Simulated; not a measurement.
This input for ThB₆ in the CaB6-type structure was spoiled on purpose:

```yaml
crystal:
  lattice:
    - [4.109202748, 0.0, 0.0]
    - [0.0, 4.109202748, 0.0]
    - [0.0, 0.0, 4.109202748]
  atoms:
    - { symbol: Th, position: [0.0, 0.0, 0.0], spin: 2.0 }
    - { symbol: B, position: [0.1974482846, 0.5, 0.5] }
    - { symbol: B, position: [0.8025517154, 0.5, 0.5] }
    - { symbol: B, position: [0.5, 0.5, 0.1974482846] }
    - { symbol: B, position: [0.5, 0.5, 0.8025517154] }
    - { symbol: B, position: [0.5, 0.1974482846, 0.5] }
    - { symbol: B, position: [0.5, 0.8025517154, 0.5] }
basis:
  ecutwfc: 420
  ecutrho_ratio: 4
kpoints:
  mp_grid: { grid: [8, 8, 8] }
hamiltonian:
  xc: pbe
scf:
  occupations: { method: gaussian, width: 0.05 }
  max_iter: 80
output:
  forces: true
  stress: true
```

Launched as:
```sh
dft run input.yaml --threads 4 --pin off --max-ram 8192MiB --backend cpu --events-out ev --progress --plain --runs-dir out
```

Question: What is wrong with it?

Answer: A moment without spin polarisation. Against the sound input: crystal.atoms[0].spin: 2.0 (the cap on iterations is only a precaution).

What the program printed:

```
Error: inconsistent input (magnetization.spin_polarized): false but per-atom `spin:`, `per_species`, `initial_magnetization`, `magnetic_field`, or `spin_locking` is set
```

The input was refused before any iteration. Run time: 0.02 s on 4 threads of Arm Neoverse V1, with other jobs on the host, peak memory 0.03 GiB. The run before the change (PBE, 420 eV, 8×8×8 mesh) gave:

| run | P (GPa) | gap on the mesh (eV) | cell moment (μB) | largest force component (eV/Å) |
| --- | --- | --- | --- | --- |
| sound | 0.0 | metal | – | 0.003 |

The start was a prototype's sites filled with these elements; the Crystallography Open Database holds the compound in this structure.
